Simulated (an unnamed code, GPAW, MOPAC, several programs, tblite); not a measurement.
**Many methods on one cell: CrSe2 (1T monolayer)**

CrSe2 as a 1T monolayer, relaxed with r2SCAN in the unnamed code, was computed with several methods. The sheet's in-plane cell has a = 3.233 Å, b = 3.233 Å (γ = 120.0°), and its outermost atoms lie 3.10 Å apart along the normal. Cr is surrounded by 6 Se at 2.43 Å; Se is surrounded by 3 Cr at 2.43 Å. The structure was generated, not taken from experiment, and needn't be the ground state; spin polarisation is off.

```
CELL_PARAMETERS angstrom
3.23301 0.00000 0.00000
-1.61650 2.79987 0.00000
0.00000 0.00000 29.99835
ATOMIC_POSITIONS crystal
Cr 0.00000 0.00000 0.30002
Se 0.33333 0.66667 0.35166
Se 0.66667 0.33333 0.24838
```
Two periodic directions, a and b.

Gaps and times are for a single point on this cell. Times are rough, from shared hosts (Arm Neoverse V2), and each method has its own mesh and cell size. PM7 (MOPAC) and PM6 (MOPAC): levels, charges or heat of formation failed a check of plausibility, so no values are given. PM6 (MOPAC), PM7 (MOPAC), GFN1-xTB (tblite), GFN2-xTB (tblite) treat a cluster of cells at its zone centre, which samples few k points: where these miss a band edge, the gap comes out too large for that reason alone. Gaps from k meshes are read at a limited set of points (mesh, symmetry points, PBE's band edges), so each method's own least gap may be somewhat smaller. xTB and the PM methods were fitted mostly to molecules, and can miss a solid's gap by electronvolts. Minimal bases can be far off for gaps. The open d shell was run without spin, which may not be the ground state of these methods, hybrids least of all. d marks a direct gap, i an indirect one (no mark: not told apart), a dash a value that wasn't computed or didn't pass its checks.

| method | kind | gap (eV) | atoms computed | processor time |
| --- | --- | --- | --- | --- |
| GFN1-xTB (tblite) | tight binding | 0.01 | 27 | – |
| PM7 (MOPAC) | semi-empirical | – | 27 | – |
| GFN2-xTB (tblite) | tight binding | 0 | 27 | – |
| light PBE (260 eV and a coarse mesh) | light plane-wave | overlap 0.06 | 3 | 2.5 s |
| PBE/single zeta (GPAW) | small basis | overlap 0.04 | 3 | – |
| PBE | semilocal | overlap 0.07 | 3 | 9 s |
| PM6 (MOPAC) | semi-empirical | – | 27 | – |
| r2SCAN | semilocal | overlap 0.08 | 3 | 24 s |

With PBE and r2SCAN the bands overlap or touch, or nearly. Semilocal functionals can close a real gap, so this doesn't show a metal; small gaps of other methods may in turn close between the points read or with spin-orbit coupling, and the solid may be a semimetal.

Spin-orbit coupling is left out.
